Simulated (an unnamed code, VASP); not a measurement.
**One calculation of TiTe, two programs**

```
Ti Te
1.0
     0.00000    3.05007    3.05007
     3.05007    0.00000    3.05007
     3.05007    3.05007    0.00000
Ti Te
1 1
Direct
  0.50000 0.50000 0.50000
  0.00000 0.00000 0.00000
```

The cell comes from a database or a generator and needn't be the stable form of this composition.

Alike in both runs: task relaxation of cell and atoms; functional PBE; k mesh 8 × 8 × 8; occupations fermi-dirac, width 0.05 eV; no spin polarisation.

|  | VASP | unnamed code |
| --- | --- | --- |
| version | VASP 6.6.1 | unnamed code |
| potentials or method | VASP PAW PBE potentials, release 64 (Ti_sv, Te) | unnamed-code PAW |
| plane-wave cutoff (eV) | 600 | 420 |
| valence electrons in the cell | 18 | 28 |

```tsv
	VASP	unnamed code	unnamed code less VASP
gap on the k mesh at the Fermi level, each at its own relaxed structure (eV)	none	none	-
relaxed volume (Å³/atom)	22.57	22.57	0.000
relaxed cell length with the largest relative difference (Å)	3.997	3.997	0.0000
energy change over the relaxation (meV/atom)	-239	-239	-0.3
```

A gap of «none» marks a metal or a gap that the smearing closes. The two sets of potentials don't hold the same shells in valence.

Caveats: the volume moved by over 15 %; the bands computed are all filled at some k points, so no gap is given (VASP); the plane-wave basis is chosen anew once the cell has moved, so the energies of steps on either side of that aren't comparable (unnamed code). Spin-orbit coupling is left out, which matters for the levels of Te.

How long it took:

|  | VASP | unnamed code |
| --- | --- | --- |
| wall time | not given | 6.3 s |
| run on | 1 core | 2 threads |
| processor | Intel Xeon 6975P-C (Granite Rapids) | Arm Neoverse V2 |
| launch command | `mpirun -np 1 vasp_std > vasp.out` | `dft run input.yaml --threads 2 --pin off --max-ram 5632MiB --backend cpu --events-out ev --progress --plain --runs-dir out` |

Each time is that of a single run on a host shared with other jobs, which can slow it. The unnamed code's time covers its whole relaxation, of 6 steps. The unnamed code was a development build. These times show the scale of the cost.
